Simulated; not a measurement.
## Forms of Zn3CdS4: one energy to predict

The calculation used DFT PBE, scalar-relativistic, plane waves, PAW. Settings: cutoff 420 eV, Γ-centred meshes spaced at most about 0.3 Å⁻¹, and about 0.25 Å⁻¹ or finer for metals (2π included), Gaussian smearing. No spin polarisation.

These are static total energies at zero pressure. Rows are sorted by volume; energies count from the lowest form computed. Coordination counts S atoms around Cd and Zn (those within 1.25 times the shortest such distance or 1.15 times the sum of covalent radii; a plus sign parts nearer from farther groups; the shortest distance is added where it is long for a bond; a slash parts the counts of unlike sites).

| row | form | source | atoms | coordination | V (Å³/atom) | gap on mesh (eV) | ΔE (meV/atom) |
| --- | --- | --- | --- | --- | --- | --- | --- |
| 1 | I-43m | invented | 8 | Zn 4+4 from 2.7 Å, Cd 4 | 18.0 | 0 | 718 |
| 2 | P4/mmm | invented | 8 | Zn 4/8 from 2.9 Å, Cd 8 from 3.0 Å | 19.7 | 0 | ? |
| 3 | I-42m | invented | 8 | Zn 4, Cd 4 | 21.5 | 1.68 | 0 |
| 4 | P-4m2 | invented | 8 | Zn 4, Cd 4 | 21.5 | 1.63 | 3 |
| 5 | P-43m | Materials Project | 8 | Zn 4, Cd 4 | 21.5 | 1.68 | 6 |

The cell of row 2:

```cif
data_structure
_symmetry_space_group_name_H-M 'P4/mmm'
_symmetry_Int_Tables_number 123
_cell_length_a 4.7136
_cell_length_b 4.7136
_cell_length_c 7.0925
_cell_angle_alpha 90.000
_cell_angle_beta 90.000
_cell_angle_gamma 90.000
_cell_volume 157.58
loop_
_atom_site_label
_atom_site_type_symbol
_atom_site_symmetry_multiplicity
_atom_site_Wyckoff_symbol
_atom_site_fract_x
_atom_site_fract_y
_atom_site_fract_z
_atom_site_occupancy
Zn1 Zn 1 b 0.00000 0.00000 0.50000 1
Zn2 Zn 2 h 0.50000 0.50000 0.26180 1
Cd1 Cd 1 a 0.00000 0.00000 0.00000 1
S1 S 4 i 0.00000 0.50000 0.25797 1
```

Task: Estimate the missing energy, and say where the row ranks.

Result: 0.71 eV/atom, which puts it above row 5 and below row 1. Counting S atoms around Cd and Zn, row 2 has Zn 4/8 from 2.9 Å, Cd 8 from 3.0 Å and the lowest form (row 3) has Zn 4, Cd 4.

The lowest form is an invented cell; the lowest one relaxed from a database has Zn and Cd ordered on zinc blende sites, space group P-43m (No. 215) and lies 6 meV/atom higher.

The k mesh leaves some 4 meV/atom of noise in the energy of each metallic cell. Kohn–Sham gaps at this level usually fall short of measured ones. The zero gap of P4/mmm, I-43m may come from the functional, which often closes small gaps. Cells relaxed within their symmetry can be saddle points. Some structure types and database cells were kept out of the candidates from the start, so a known form may be missing.
